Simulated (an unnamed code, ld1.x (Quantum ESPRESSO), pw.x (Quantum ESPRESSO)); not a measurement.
calcium: does the RRKJ potential hold in the solid?

calcium (Ca), norm-conserving RRKJ (Kleinman–Bylander form), made with ld1.x (Quantum ESPRESSO) 7.5 (LDA (PW92), scalar-relativistic). Core [Ar], reference 3d0 4s2 4p0. Waves: 4p (bound, empty): rc 4.20 bohr; 3d (bound, empty): rc 3.25 bohr; 4s (bound): rc 2.70 bohr. Local part: the s channel. Core correction: Bessel-smoothed model core inside 2.55 bohr. rho0 = 0.02.

Atomic tests: cutoffs needed: 6 Ry and 10 Ry (the cutoffs (Ry, on a coarse ladder) from which the occupation-weighted sum of valence levels, in a spherical-Bessel basis at the reference potential, stays within 10 and 1 mRy of its value at 400 Ry) The cutoffs count occupied waves only; the empty 3d level needs 15 Ry at the loose tolerance.; ghost test: no extra level below or beside the all-electron valence levels (p, d, s, f tested) (spherical-Bessel basis up to 400 Ry, 20 bohr box); largest excitation error: +131 meV (all-electron minus pseudo) for 3d1 4s0 4p0, out of 7 test configurations.

Crystal test: fcc Ca in pw.x 7.5, no spin, 11³ k-points, Fermi–Dirac smearing 0.01 Ry, cutoffs 50/200 Ry. The reference is all-electron LAPW (unnamed code) with the same functional, mesh and smearing; V0 and B0 come from Birch–Murnaghan fits to the pressures at five volumes. Errors are pseudo minus all-electron; Δ is the rms difference of the E(V) curves that follow from these fits, minima aligned, over ±6 % about the mean V0. Mesh and smearing are coarse, so the numbers serve the comparison and aren't converged zero-temperature values; the lattice is a test structure that the element need not adopt.

```tsv
V (Å³/atom)	P all-electron (GPa)	P pseudo (GPa)
36.278	1.07	1.20
37.232	0.50	0.61
38.187	-0.01	0.08
39.142	-0.47	-0.39
40.096	-0.89	-0.82
```

All-electron: a0 = 5.345 Å (V0 = 38.17 Å³/atom), B0 = 19.5 GPa.

Pseudopotential: mean pressure error (GPa): +0.10; a0 (Å): 5.353; a0 error (%): +0.16; B0 error (%): +1.1; Δ (meV/atom): 0.8. The largest radius (4.20 bohr) exceeds half the bond length (3.57 bohr), so the spheres overlap, which is one possible source of error among others.

Question: At the middle volume, how do free energy and pressure move when the wave cutoff is lowered (ecutrho kept at four times it)?

Answer:

| cutoff (Ry) | shift of F (meV/atom) | shift of P (GPa) |
| --- | --- | --- |
| 22 | +1.0 | -0.02 |
| 30 | +0.3 | -0.00 |
| 40 | +0.0 | +0.00 |

The run at the middle volume (56 k-points, 6 iterations) took about 8.5 s on one core of a shared host (Neoverse-V1, 32 threads, 247 GiB, load 64).
